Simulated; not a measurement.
**What DFT gives for ThGa₂**

```
Ga Th
1.0
     3.91184   -0.05432    0.05415
    -0.05432    4.02473   -0.02682
     0.11363   -0.05628    8.74596
Ga Th
4 2
Direct
  0.99110 0.01704 0.00226
  0.47153 0.49218 0.00438
  0.50115 0.94728 0.64335
  0.00225 0.50046 0.34904
  0.48448 0.97798 0.28637
  0.98131 0.50254 0.72056
```

Method: r2SCAN, no spin polarisation; PAW, plane waves to 500 eV, 5×5×2 (shifted by 0.5, 0.5, 0 steps) mesh, gaussian occupations (width 0.0961 eV), atoms fixed.

Task: Is the cell too large or too small?

Result: The pressure is 8.8 GPa (compression positive), so with the atoms held at these fractions the cell would first expand; the forces are large, so a full relaxation may end otherwise. The principal stresses 0.8, 11.2, 14.5 GPa differ, so its shape would change too.

Task: Which atom feels the largest force, and which way?

Result: The largest is on Th6: 1.95 eV/Å, components (0.40, -1.77, -0.70). It makes 131° with the line to a nearest neighbour, Ga3 at 2.73 Å.

Task: Is there a gap?

Result: It is a metal, with about 5.4 states/eV a cell as the mean within 0.25 eV of the Fermi level, mostly Ga p (43 %) and Th d (40 %).

Task: Is it stable against the elements?

Result: 0.02 eV an atom against the elements' usual phases (free molecules for gases, crystals otherwise, with no correction for O₂ or N₂), too near zero to call. Relaxing would lower it.

Task: Describe some of the short contacts.

Result: Ga–Ga at 2.64 Å: least valence density 0.28 e/Å³ and ELF 0.49 there. Ga–Th at 2.71 Å: least valence density 0.40 e/Å³ and ELF 0.38 there. These are pseudo-fields; inside the PAW spheres they differ from the all-electron ones.

Origin: a cell with some sites substituted, so it need not be a known compound. Caveats: the k mesh is coarse if the cell is a metal; atoms or cell far from equilibrium.

Run time, from a saved density: 99 s on 2 threads of Arm Neoverse N1, on a shared host, peak memory 0.7 GiB. The time holds forces, stress, Bader, DOS, ELF.
